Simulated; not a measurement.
input.yaml

```yaml
crystal:
  lattice:
    - [-2.5241928971, 2.5241928971, 2.5241928971]
    - [2.5241928971, -2.5241928971, 2.5241928971]
    - [2.5241928971, 2.5241928971, -2.5241928971]
  atoms:
    - { symbol: K, position: [0.0, 0.0, 0.0] }
hamiltonian:
  xc: lda
  pseudopotentials:
    kind: paw_fr
    paw:
      K: "pseudopotentials/K.paw"
basis:
  ecutwfc: 420
  fft_grid_basis: typed
kpoints:
  mp_grid: { grid: [9, 9, 9], shift: [0, 0, 0] }
magnetization:
  noncollinear: true
  spin_orbit: true
scf:
  occupations: { method: fermi_dirac, width: 0.1 }
```

Output

```
Warning: the record states the generating functional pbe (its physics header spells it `PBE`), which answers neither for hamiltonian.xc's functional nor for the lda family's — results may be inconsistent (PPs are generated against a specific XC)
Engine: dft, x86_64-unknown-linux-gnu
Pseudopotentials: kind: paw_fr
Pseudopotential: K, paw_fr, valence charge 9, recommended cutoff 420 eV (normal) 
Functional definition: SPW92
  exchange = slater_x
  correlation = pw_c
non-collinear run that drives no moment, with spin-orbit: no starting moment large enough to seed its density (crystal.atoms[].spin), no starting occupations that ask for one, no magnetisation constraint and no magnetic field, so the semilocal B_xc is pinned to zero
Crystal: 1 atoms, lattice volume = 64.332 Å³
Basis set: ecut = 420 eV, 1253 PW (Γ)
Bands: 18, of which v1, the nominal top of the filled ones, is band 9 counted from 1 (8 counted from 0)
Symmetry: 48 space group operations + 48 with time reversal
Magnetic group: BNS 229.141 (UNI 1643), of the structure as read, at distance tolerance 4.0e-5 Å
k-points: 35 of 729
Projection manifold: j_resolved (fully-relativistic pseudo-atomic orbitals)
Non-local potential: K, projectors of the file, l = 0: 3, l = 1: 4, l = 2: 4
PAW form: soft (Blöchl's): semilocal exchange-correlation on the pseudo side does not see the compensation charge
PAW frozen core: K, regenerated for the run's functional, and the local potential with it (the file was generated under x = pbe(κ = 0.804, μ = 0.2195149727645171), c = pbe(β = 0.06672455060314922))
PAW one-centre angular grid: K, 110 points (default); XC on 64 Gauss nodes
Initial density: superposition of atomic densities (chi_scale 0.1, normalization cell)
Initial wavefunctions: pseudopotential atomic-orbital guess
Functional: x = slater, c = lda
SCF iter   1: F=—  HF=-1496.300738 eV  |F-HF|=—  |Δ(HF+E_count)|=         —  Δρ=5.33e-3  dr2=2.87e-2  dr2_m=0.00e0 (ungated)  ethr=3.10e-3  |M|=0.00e0 ∫|m|=0.00e0 μB  |m|>n=0.0e0 m-floor=0.0e0 τ_xc=0.0e0  β_m=0.30  ⟨swp⟩=6.4  Hψ=1848  notcnv=0
spin=Noncollinear: Kerker preconditioning applied to the charge; magnetization (m_x, m_y, m_z) channels mix plain (no charge-response kernel on spin).
SCF iter   2: F=—  HF=-1496.294743 eV  |F-HF|=—  |Δ(HF+E_count)|=   5.99e-3  Δρ=3.87e-3  dr2=1.70e-2  dr2_m=0.00e0 (ungated)  ethr=3.19e-4  |M|=0.00e0 ∫|m|=0.00e0 μB  |m|>n=0.0e0 m-floor=0.0e0 τ_xc=0.0e0  β_m=0.65  ⟨swp⟩=1.1  Hψ=458  notcnv=0
SCF iter   3: F=—  HF=-1496.286934 eV  |F-HF|=—  |Δ(HF+E_count)|=   7.81e-3  Δρ=9.76e-4  dr2=1.25e-3  dr2_m=0.00e0 (ungated)  ethr=1.89e-4  |M|=0.00e0 ∫|m|=0.00e0 μB  |m|>n=0.0e0 m-floor=0.0e0 τ_xc=0.0e0  β_m=0.82  ⟨swp⟩=2.8  Hψ=539  notcnv=0  defer=2
SCF iter   4: F=—  HF=-1496.286717 eV  |F-HF|=—  |Δ(HF+E_count)|=   2.17e-4  Δρ=2.64e-4  dr2=4.54e-5  dr2_m=0.00e0 (ungated)  ethr=1.39e-5  |M|=0.00e0 ∫|m|=0.00e0 μB  |m|>n=0.0e0 m-floor=0.0e0 τ_xc=0.0e0  β_m=0.91  ⟨swp⟩=1.8  Hψ=375  notcnv=0  defer=2
SCF iter   5: F=—  HF=-1496.286737 eV  |F-HF|=—  |Δ(HF+E_count)|=   1.92e-5  Δρ=4.54e-5  dr2=1.18e-6  dr2_m=0.00e0 (ungated)  ethr=5.05e-7  |M|=0.00e0 ∫|m|=0.00e0 μB  |m|>n=0.0e0 m-floor=0.0e0 τ_xc=0.0e0  β_m=0.96  ⟨swp⟩=2.0  Hψ=348  notcnv=0  defer=12
SCF iter   6: F=-1496.286738 eV  HF=-1496.286738 eV  |F-HF|=5.09e-8  |Δ(HF+E_count)|=   1.65e-6  Δρ=7.22e-6  dr2=3.35e-8  dr2_m=0.00e0 (ungated)  ethr=1.11e-9  |M|=0.00e0 ∫|m|=0.00e0 μB  |m|>n=0.0e0 m-floor=0.0e0 τ_xc=0.0e0  ⟨swp⟩=2.5  Hψ=626  notcnv=0
SCF 1 converged in 6 iterations: F = -1496.286738 eV  dr2 = 3.35e-8
SCF converged after 6 iterations
Magnetization: |M| = 0.0000 μB,  M = (+0.0000, +0.0000, +0.0000) μB
Absolute magnetization: 0.0000 μB (∫|m|)
  site 0: m = (+0.0000, +0.0000, +0.0000) μB, |m| = 0.0000 μB  (R = 1.80 Å)
Free energy (F): -1496.286738 eV
Harris-Foulkes:  -1496.286738 eV  (|F-HF|=5.09e-8)
Internal energy: -1496.264737 eV  (E = F + TS)
E sigma→0 (E₀):  -1496.275737 eV
Entropy (-TS):   -0.022002 eV (-22.002 meV/atom)
Fermi energy:    2.141788 eV
--- Per-component energies (eV) ---
  E_band       = -138.039503
  E_kinetic    = 251.924912
  E_local      = -725.624347  (includes V_loc(G=0)·N_el)
  E_nonlocal   = 15.803747
  E_hartree    = 256.003138
  E_xc         = -131.451839
  E_vxc        = -161.537357  (∫ρ·V_xc dr)
  E_paw        = -742.776942  (= ΣΔE_a)
  E_vpaw       = -30.611311  (= ΣTr[D̂ρ^β])
  E_aug_tail   = -0.000003  (compensation charges beyond the density's cutoff)
  E_ewald      = -420.401447
  E_core_change = 0.258045  (= ΣΔE_core)
  E_smearing   = -0.022002  (= −TS)
  E_closure    = -0.000000  (closes the sum)
  Σ components = -1496.286738   (vs F -1496.286738, Δ=0.00e0)
```

Timing: a run of the calculation behind this needed 0.62 s of wall time on 4 threads (processor not recorded). The program was a development build.
